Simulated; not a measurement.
# Energy ranking of As4Se structures

The calculation used DFT PBE, scalar-relativistic, plane waves, PAW. All cells share a 420 eV cutoff and Γ-centred k meshes spaced at most about 0.3 Å⁻¹ (about 0.25 or finer for metals, 2π included). No spin polarisation.

The zero of energy is the elements' standard structures at the same level; no fitted shifts are applied.

Temperature and zero-point effects are left out. Only the structures computed here compete, so a lower one can exist. The k mesh leaves some 4 meV/atom of noise in the energy of each metallic cell. No dispersion correction is applied, so the spacing and binding between layers, chains or molecules are poorly described (R-3m at 21.8 Å³/atom, P-3m1), and this can change margins and order among such cells. The reference forms of As and Se are held partly by dispersion forces, which this level lacks.

Invented guesses were relaxed alike, and ends that match in structure were merged. ΔE counts from the first row. Coordination counts As atoms around Se (those within 1.25 times the shortest such distance or 1.15 times the sum of covalent radii; a plus sign parts nearer from farther groups; the shortest distance is added where it is long for a bond). The ends were matched against large subsets of the Crystallography Open Database and the Materials Project, so a missing match doesn't prove that a structure is unreported.

```tsv
#	reached from	type and space group	atoms	Å³/atom	coordination	ΔE (meV/atom)	gap on mesh (eV)	in databases
1	AlAu4 type (C2/m)	C2/m (No. 12)	5	22.1	Se 2+4	0	0.00	no match
2	a cell proposed by chemical analogy	R-3m (No. 166)	10	21.8	Se 3+3	9	0.00	no match
3	a cell proposed by chemical analogy	R-3m (No. 166)	5	21.0	Se 6 from 2.8 Å	17	0.00	no match
4	Co4H type (P-3m1)	P-3m1 (No. 164)	5	21.8	Se 6 from 2.9 Å	51	0.00	no match
```

The lowest: Space group C2/m (No. 12), monoclinic, a = 6.868 Å, b = 3.787 Å, c = 9.075 Å, β = 110.8°. As on its first site has 2 As at 2.57 Å, 1 Se at 2.63 Å, 1 As at 2.74 Å and 2 Se at 3.07 Å; As on its second site is surrounded by 4 As at 2.57–2.74 Å; Se has 2 As at 2.63 Å and 4 As at 3.07 Å. Its energy over the elements is +0.07 eV/atom. The separate elements lie lower, so it is unstable against them. An observed structure of this formula, if there is one, may be missing.

```yaml
crystal:
  lattice:
    - [3.43399, -1.89367, 0.00000]
    - [3.43399, 1.89367, 0.00000]
    - [-3.22936, 0.00000, 8.48051]
  atoms:
    - { symbol: As, position: [0.17033, 0.17033, 0.78253] }
    - { symbol: As, position: [0.44015, 0.44015, 0.62075] }
    - { symbol: As, position: [0.55985, 0.55985, 0.37924] }
    - { symbol: As, position: [0.82967, 0.82967, 0.21747] }
    - { symbol: Se, position: [0.00000, 0.00000, 0.00000] }
```

The second: Space group R-3m (No. 166), trigonal, a = 3.830 Å, c = 51.497 Å. As on its first site is surrounded by 3 As at 2.58 Å and 3 Se at 3.00 Å; As on its second site is surrounded by 3 As at 2.58 Å and 3 As at 3.13 Å; As on its third site has 3 As at 2.57 Å and 3 As at 3.13 Å; around Se lie 3 As at 2.75 Å and 3 As at 3.00 Å; 1 more site not described. Counting As atoms around Se, the first has Se 2+4 and the second has Se 3+3. The first and the second both hold As–As nets. Cells relaxed within their symmetry can be saddle points.

```cif
data_structure
_symmetry_space_group_name_H-M 'R-3m:H'
_symmetry_Int_Tables_number 166
_cell_length_a 3.8304
_cell_length_b 3.8304
_cell_length_c 51.4969
_cell_angle_alpha 90.000
_cell_angle_beta 90.000
_cell_angle_gamma 120.000
_cell_volume 654.34
loop_
_atom_site_label
_atom_site_type_symbol
_atom_site_symmetry_multiplicity
_atom_site_Wyckoff_symbol
_atom_site_fract_x
_atom_site_fract_y
_atom_site_fract_z
_atom_site_occupancy
As1 As 6 c 0.66667 0.33333 0.08522 1
As2 As 6 c 0.33333 0.66667 0.11104 1
As3 As 6 c 0.00000 0.00000 0.15396 1
As4 As 6 c 0.33333 0.66667 0.01418 1
Se1 Se 6 c 0.00000 0.00000 0.04579 1
```

Some types were kept out of the candidates beforehand, so the set may lack a known form.

None of the four structures offers a favourable way to combine arsenic and selenium at this composition: even the C2/m cell lies 0.07 eV/atom above the elements. The likely reason is a mismatch between electron count and framework. Selenium normally completes its octet with two short covalent bonds, whereas here it sits in an arsenic-like network with six neighbours. Even its closest contacts in the best cell, at 2.63 Å, are long for an As–Se single bond. The extra p electron that selenium brings relative to arsenic probably enters antibonding states, which would fit both the stretched contacts and the absence of a gap.

Energy tends to rise as the selenium environment goes from 2+4 through 3+3 to six equal contacts, which suggests a Peierls-like preference for uneven bonding. The small steps make this tentative, and coordination alone doesn't separate the last two rows. The metallic character belongs to these extended networks and says nothing against semiconducting arsenic-rich phases built from molecular cages, where selenium can keep its two bonds.
